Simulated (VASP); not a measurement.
Input and output of a VASP PBE relaxation of cell and atoms on HgO (rocksalt)

INCAR

```
PREC = Accurate
ISMEAR = -1
NSW = 40
LCHARG = .FALSE.
GGA = PE
NBANDS = 16
EDIFFG = -5E-3
LASPH = .TRUE.
IBRION = 2
ENCUT = 600
LWAVE = .FALSE.
SIGMA = 0.02
EDIFF = 1E-7
LREAL = .FALSE.
ISIF = 3
NELM = 120
```

KPOINTS

```
KPOINTS created by Atomic Simulation Environment
0
Gamma
10 10 10
0 0 0
```

POSCAR

```
Hg O
 1.0000000000000000
     0.0000000000000000    1.9799279999999999    1.9799279999999999
     1.9799279999999999    0.0000000000000000    1.9799279999999999
     1.9799279999999999    1.9799279999999999    0.0000000000000000
 Hg  O
   1   1
Cartesian
  0.0000000000000000  0.0000000000000000  0.0000000000000000
  1.9799279999999999  1.9799279999999999  1.9799279999999999
```

VASP ran with the recommended PBE PAW datasets (18 valence electrons in the cell).

Command

```
mpirun -np 1 vasp_std
```

OSZICAR

```
N       E                     dE             d eps       ncg     rms          rms(c)
DAV:   1     0.130700214584E+03    0.13070E+03   -0.10768E+04  1536   0.125E+03
DAV:   2    -0.323284516242E+01   -0.13393E+03   -0.12167E+03  1704   0.300E+02
DAV:   3    -0.698862163114E+01   -0.37558E+01   -0.37295E+01  1848   0.539E+01
DAV:   4    -0.699764697941E+01   -0.90253E-02   -0.90250E-02  1872   0.263E+00
DAV:   5    -0.699767094353E+01   -0.23964E-04   -0.23964E-04  1960   0.116E-01    0.106E+01
DAV:   6    -0.549247762097E+01    0.15052E+01   -0.43632E+00  1928   0.352E+01    0.974E+00
DAV:   7    -0.538897421987E+01    0.10350E+00   -0.90934E-01  1568   0.936E+00    0.509E+00
DAV:   8    -0.537487787808E+01    0.14096E-01   -0.15610E-01  1592   0.344E+00    0.707E-01
DAV:   9    -0.536887357562E+01    0.60043E-02   -0.11683E-02  1992   0.116E+00    0.160E-01
DAV:  10    -0.536889028541E+01   -0.16710E-04   -0.17116E-03  1624   0.361E-01    0.669E-02
DAV:  11    -0.536891098548E+01   -0.20700E-04   -0.98315E-05  1896   0.103E-01    0.504E-02
DAV:  12    -0.536891305966E+01   -0.20742E-05   -0.11326E-05  1744   0.444E-02    0.482E-03
DAV:  13    -0.536891300858E+01    0.51079E-07   -0.12037E-06  1840   0.102E-02    0.236E-03
DAV:  14    -0.536891290843E+01    0.10016E-06   -0.10966E-07  1320   0.317E-03    0.708E-04
DAV:  15    -0.536891288644E+01    0.21986E-07   -0.55667E-09   888   0.624E-04
   1 F= -.53689129E+01 E0= -.53684027E+01  d E =-.536891E+01
       N       E                     dE             d eps       ncg     rms          rms(c)
DAV:   1    -0.580529960278E+01   -0.43639E+00   -0.81219E+00  1600   0.339E+01    0.532E+00
DAV:   2    -0.542876184564E+01    0.37654E+00   -0.88637E-01  1568   0.101E+01    0.162E+00
DAV:   3    -0.538486249780E+01    0.43899E-01   -0.86951E-02  1816   0.469E+00    0.210E+00
DAV:   4    -0.537887110733E+01    0.59914E-02   -0.11803E-02  1632   0.937E-01    0.136E+00
DAV:   5    -0.537679334944E+01    0.20778E-02   -0.13298E-03  1632   0.521E-01    0.187E-01
DAV:   6    -0.537677511814E+01    0.18231E-04   -0.30799E-04  1704   0.168E-01    0.149E-02
DAV:   7    -0.537677848303E+01   -0.33649E-05   -0.15498E-05  1720   0.319E-02    0.873E-03
DAV:   8    -0.537677898580E+01   -0.50277E-06   -0.17606E-06  1672   0.168E-02    0.204E-03
DAV:   9    -0.537677876429E+01    0.22151E-06   -0.59743E-07  1608   0.109E-02    0.100E-03
DAV:  10    -0.537677880233E+01   -0.38040E-07   -0.18706E-08   808   0.152E-03
   2 F= -.53767788E+01 E0= -.53762647E+01  d E =-.786592E-02
       N       E                     dE             d eps       ncg     rms          rms(c)
DAV:   1    -0.544233782350E+01   -0.65559E-01   -0.11288E+00  1640   0.125E+01    0.180E+00
DAV:   2    -0.538697529591E+01    0.55363E-01   -0.12224E-01  1592   0.383E+00    0.505E-01
DAV:   3    -0.538152625780E+01    0.54490E-02   -0.11346E-02  1800   0.182E+00    0.655E-01
DAV:   4    -0.538087751411E+01    0.64874E-03   -0.15620E-03  1624   0.344E-01    0.416E-01
DAV:   5    -0.538069208317E+01    0.18543E-03   -0.16192E-04  1568   0.159E-01    0.344E-02
DAV:   6    -0.538069447487E+01   -0.23917E-05   -0.34294E-05  1744   0.536E-02    0.892E-03
DAV:   7    -0.538069520827E+01   -0.73340E-06   -0.12541E-06  1712   0.997E-03    0.248E-03
DAV:   8    -0.538069550493E+01   -0.29667E-06   -0.61806E-08  1168   0.304E-03    0.215E-03
DAV:   9    -0.538069555699E+01   -0.52059E-07   -0.20151E-08   808   0.132E-03
   3 F= -.53806956E+01 E0= -.53801857E+01  d E =-.117827E-01
```

From OUTCAR

```
k-points           NKPTS =     47   k-points in BZ     NKDIM =     47   number of bands    NBANDS=     16

   NELECT =      18.0000    total number of electrons

   dimension x,y,z NGX =    28 NGY =   28 NGZ =   28
   dimension x,y,z NGXF=    56 NGYF=   56 NGZF=   56

  energy-cutoff  :      600.00
  volume of cell :       30.04
      direct lattice vectors                 reciprocal lattice vectors
    -0.000000000  2.467306979  2.467306979    -0.202650098  0.202650098  0.202650098
     2.467306979  0.000000000  2.467306979     0.202650098 -0.202650098  0.202650098
     2.467306979  2.467306979 -0.000000000     0.202650098  0.202650098 -0.202650098

 k-points in reciprocal lattice and weights: KPOINTS created by Atomic Simulation Env
   0.00000000  0.00000000  0.00000000       0.001
   0.10000000  0.00000000  0.00000000       0.008
   0.20000000  0.00000000  0.00000000       0.008
   0.30000000  0.00000000  0.00000000       0.008
   0.40000000  0.00000000  0.00000000       0.008
   0.50000000  0.00000000  0.00000000       0.004
   0.10000000  0.10000000  0.00000000       0.006
   0.20000000  0.10000000  0.00000000       0.024
   ...

 E-fermi :   1.9359

 k-point     1 :       0.0000    0.0000    0.0000
  band No.  band energies     occupation
      1     -15.4143      2.00000
      2      -3.5435      2.00000
      3      -3.5435      2.00000
      4      -3.5435      2.00000
      5      -3.1809      2.00000
      6      -3.1809      2.00000
      7      -0.5686      2.00000
      8       0.2456      2.00000
      9       0.2456      2.00000
     10       0.2456      2.00000
     11      15.7840      0.00000
     12      18.0742      0.00000
     13      18.0742      0.00000
     14      18.0742      0.00000
     15      18.9365      0.00000
     16      18.9365      0.00000

 k-point     2 :       0.1000    0.0000    0.0000
  band No.  band energies     occupation
      1     -15.3586      2.00000
      2      -3.6090      2.00000
      3      -3.5304      2.00000
      4      -3.5304      2.00000
      5      -3.2830      2.00000
      6      -3.2830      2.00000
      7      -1.2678      2.00000
      8       0.4396      2.00000
      9       0.4396      2.00000
     10       1.1375      2.00000
     11      14.8601      0.00000
     12      16.6752      0.00000
     13      16.9755      0.00000
     14      16.9755      0.00000
     15      19.6450      0.00000
     16      19.6450      0.00000

 k-point     3 :       0.2000    0.0000    0.0000
  band No.  band energies     occupation
      1     -15.2087      2.00000
      2      -3.9110      2.00000
      3      -3.7219      2.00000
      4      -3.7219      2.00000
      5      -3.2679      2.00000
      6      -3.2679      2.00000
      7      -1.8202      2.00000
      8       0.8998      2.00000
      9       0.8998      2.00000
     10       2.3769      0.00000
     11      12.2529      0.00000
     12      15.4118      0.00000
     13      15.4118      0.00000
     14      16.7407      0.00000
     15      20.4406      0.00000
     16      20.4406      0.00000

 k-point     4 :       0.3000    0.0000    0.0000
  band No.  band energies     occupation
      1     -15.0149      2.00000
      2      -4.4480      2.00000
      3      -4.0333      2.00000
      4      -4.0333      2.00000
      5      -3.0990      2.00000
      6      -3.0990      2.00000
      7      -1.8667      2.00000
      8       1.4131      2.00000
      9       1.4131      2.00000
     10       3.6009      0.00000
     11       9.7650      0.00000
     12      14.0166      0.00000
     13      14.0166      0.00000
     14      17.2008      0.00000
     15      21.2927      0.00000
     16      21.2927      0.00000

 k-point     5 :       0.4000    0.0000    0.0000
  band No.  band energies     occupation
      1     -14.8502      2.00000
      2      -4.9134      2.00000
      3      -4.2590      2.00000
      4      -4.2590      2.00000
      5      -2.9463      2.00000
      6      -2.9463      2.00000
      7      -1.6963      2.00000
      8       1.8063      1.99695
      9       1.8063      1.99695
     10       4.7705      0.00000
     11       7.7437      0.00000
     12      13.0561      0.00000
     13      13.0561      0.00000
     14      17.8113      0.00000
     15      21.5763      0.00000
     16      22.2785      0.00000

 k-point     6 :       0.5000    0.0000    0.0000
  band No.  band energies     occupation
      1     -14.7852      2.00000
      2      -5.0901      2.00000
      3      -4.3395      2.00000
      4      -4.3395      2.00000
      5      -2.8859      2.00000
      6      -2.8859      2.00000
      7      -1.5997      2.00000
      8       1.9542      0.57385
      9       1.9542      0.57383
     10       5.6995      0.00000
     11       6.5092      0.00000
     12      12.7120      0.00000
     13      12.7120      0.00000
     14      18.1874      0.00000
     15      20.9531      0.00000
     16      23.0948      0.00000

 k-point     7 :       0.1000    0.1000    0.0000
  band No.  band energies     occupation
      1     -15.3424      2.00000
      2      -3.5969      2.00000
      3      -3.5235      2.00000
      4      -3.5087      2.00000
      5      -3.5087      2.00000
      6      -3.1507      2.00000
      7      -1.1893      2.00000
      8       0.2490      2.00000
      9       0.2490      2.00000
     10       1.5893      2.00000
     11      15.2937      0.00000
     12      15.8450      0.00000
     13      16.3625      0.00000
     14      16.3625      0.00000
     15      19.9565      0.00000
     16      21.0532      0.00000

 k-point     8 :       0.2000    0.1000    0.0000
  band No.  band energies     occupation
      1     -15.2305      2.00000
      2      -3.9002      2.00000
      3      -3.7026      2.00000
      4      -3.5387      2.00000
      5      -3.4148      2.00000
      6      -3.1438      2.00000
      7      -1.5838      2.00000
      8       0.4276      2.00000
      9       0.5916      2.00000
     10       2.5739      0.00000
     11      13.0837      0.00000
     12      14.5432      0.00000
     13      15.3207      0.00000
     14      16.7848      0.00000
     15      20.1159      0.00000
     16      22.0343      0.00000

 k-point     9 :       0.3000    0.1000    0.0000
  band No.  band energies     occupation
      1     -15.0601      2.00000
      2      -4.3096      2.00000
      3      -3.9504      2.00000
      4      -3.7824      2.00000
      5      -3.2696      2.00000
      6      -3.0316      2.00000
      7      -1.7973      2.00000
      8       0.8566      2.00000
      9       1.1418      2.00000
     10       3.6174      0.00000
     11      10.5029      0.00000
     12      13.4882      0.00000
     13      14.2028      0.00000
     14      17.5251      0.00000
     15      20.2564      0.00000
     16      22.6714      0.00000

 k-point    10 :       0.4000    0.1000    0.0000
  band No.  band energies     occupation
      1     -14.8932      2.00000
      2      -4.6981      2.00000
      3      -4.1918      2.00000
      4      -4.0612      2.00000
      5      -3.0905      2.00000
      6      -2.9069      2.00000
      7      -1.7221      2.00000
      8       1.3507      2.00000
      9       1.5210      2.00000
     10       4.6645      0.00000
     11       8.3804      0.00000
     12      12.6043      0.00000
     13      13.2973      0.00000
     14      18.2359      0.00000
     15      20.6779      0.00000
     16      22.5621      0.00000

 k-point    11 :       0.5000    0.1000    0.0000
  band No.  band energies     occupation
      1     -14.7977      2.00000
      2      -4.9351      2.00000
      3      -4.2736      2.00000
      4      -4.2437      2.00000
      5      -2.9434      2.00000
      6      -2.8713      2.00000
      7      -1.6108      2.00000
      8       1.5814      2.00000
      9       1.7510      1.99981
     10       5.7885      0.00000
     11       6.7538      0.00000
     12      12.1158      0.00000
     13      12.8344      0.00000
     14      18.9550      0.00000
     15      20.5080      0.00000
     16      22.6852      0.00000

 k-point    12 :      -0.4000    0.1000    0.0000
  band No.  band energies     occupation
      1     -14.8161      2.00000
      2      -4.9029      2.00000
      3      -4.2811      2.00000
      4      -4.1890      2.00000
      5      -2.9540      2.00000
      6      -2.8941      2.00000
      7      -1.6292      2.00000
      8       1.3343      2.00000
      9       1.9231      1.31153
     10       5.4731      0.00000
     11       7.1889      0.00000
     12      12.1230      0.00000
     13      12.9656      0.00000
     14      19.0241      0.00000
     15      20.7059      0.00000
     16      21.5848      0.00000

 ...

  Total        0.0004923      0.0004923      0.0004923     -0.0000000      0.0000000      0.0000000
  in kB        0.0262541      0.0262541      0.0262541     -0.0000000      0.0000000      0.0000000
  external PRESSURE =       0.0262541 kB  Pullay stress =       0.0000000 kB

 POSITION                                       TOTAL-FORCE (eV/Angst)
 -----------------------------------------------------------------------------------
      0.00000      0.00000     -0.00000         0.000000      0.000000      0.000000
      2.46731      2.46731      2.46731        -0.000000     -0.000000     -0.000000
 -----------------------------------------------------------------------------------
    total drift:                                0.000000      0.000000      0.000000

  FREE ENERGIE OF THE ION-ELECTRON SYSTEM (eV)
  ---------------------------------------------------
  free  energy   TOTEN  =        -5.3806955570 eV

  energy  without entropy=       -5.3796759277  energy(sigma->0) =       -5.38018574
```

```tsv
ionic step	ΔE (meV/atom)	volume (Å³)	largest force (eV/Å)	pressure (GPa)	electronic steps
1	0.0	29.07	0.000	4.02	15
2	-3.9	30.63	0.000	-2.08	10
3	-5.9	30.04	0.000	0.00	9
```

CONTCAR

```
Hg O
   1.00000000000000
    -0.0000000000000000    2.4673069786014747    2.4673069786014739
     2.4673069786014739    0.0000000000000000    2.4673069786014739
     2.4673069786014739    2.4673069786014747   -0.0000000000000000
  Hg              O
     1     1
Direct
     0.0000000000000000    0.0000000000000000    0.0000000000000000
     0.5000000000000000    0.5000000000000000    0.5000000000000000

  0.00000000E+00  0.00000000E+00  0.00000000E+00
  0.00000000E+00  0.00000000E+00  0.00000000E+00
```

```
relaxed cell vector lengths : 3.489, 3.489, 3.489 Å
relaxed cell volume         : 30.04 Å³
```

The run was restarted once from its relaxed cell; OSZICAR and OUTCAR are the second run's.

The run (the restart alone) took about 44 s on one core of a shared host (Intel Xeon Platinum 8488C) and held 0.18 GiB at most.
